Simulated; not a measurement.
A MoSe2 bilayer, stacking A'B, relaxed with r2SCAN+rVV10: 3 runs, each a calculation of independent-particle optics. The sheet's in-plane cell has a = 3.306 Å, b = 3.306 Å (γ = 120.0°), and its outermost atoms lie 9.94 Å apart along the normal. Mo has 6 Se at 2.53 Å; Se has 3 Mo at 2.53 Å. Note: simulated data, non-magnetic, for a generated structure that need not be the stable one.

```xyz
6
Lattice="3.3061 0.0000 0.0000 -1.6531 2.8632 0.0000 0.0000 0.0000 44.2954" Properties=species:S:1:pos:R:3 pbc="T T F"
Mo    0.0000    1.9088   10.6859
Se    1.6531    0.9544   12.3421
Se    1.6531    0.9544    9.0295
Mo    0.0000    1.9088   17.3141
Se    0.0000    0.0000   18.9705
Se    0.0000    0.0000   15.6579
```
Periodic in the plane only; c spans the vacuum.

On meshes this coarse, single peaks can be features of the mesh. No local fields, no excitons; the zone sum runs over the cells of the mesh, and ε∞ includes the bands left out of the spectrum. Up to four peaks are listed, those above 15 % of the tallest and inside the complete range; the four can differ from row to row.

```tsv
functional	k mesh	broadening (eV)	scissors (eV)	range (eV)	direct gap on the mesh before scissors (eV)	ε∞ xx	ε∞ yy	ε∞ zz	complete up to (eV)	tallest peaks of mean ε₂ (eV)
r2SCAN	6×6×1	0.1	0.00	0–13	1.55	5.40	5.40	3.38	13.0	2.45 2.70 2.95 4.25
PBE	6×6×1	0.1	0.44 (to HSE06)	0–13	1.46	5.22	5.22	3.41	13.0	2.70 3.00 3.30 4.40
```

Q: Estimate from these rows what the further settings give.

| functional | k mesh | broadening (eV) | scissors (eV) | range (eV) |
| --- | --- | --- | --- | --- |
| PBE | 6×6×1 | 0.1 | 0.00 | 0–13 |

A:
```json
{"functional": "PBE", "k mesh": "6×6×1", "broadening (eV)": "0.1", "scissors (eV)": "0.00", "range (eV)": "0–13", "direct gap on the mesh before scissors (eV)": "1.46", "ε∞ xx": "5.81", "ε∞ yy": "5.81", "ε∞ zz": "3.61", "complete up to (eV)": "13.0", "tallest peaks of mean ε₂ (eV)": "2.25 2.55 2.85 3.95"}
```

A sheet's ε refers to the whole height of the cell: ε − 1 falls as one over that height, zz lacks the depolarisation, and means are over the plane.

The fundamental gap is indirect (1.27 eV with PBE on 6×6×1); the table holds the direct one.

Spin-orbit coupling is left out.

Run times: 3 timed runs behind this (inputs of 6 atoms) took 81 s to 2.8 min of wall time each, on 4 threads of Arm Neoverse N1. Launch command: `dft run input.yaml --threads 4 --pin off --max-ram 5529MiB --backend cpu --events-out ev --progress --plain --runs-dir out`. The hosts were shared, and the program was a development build.
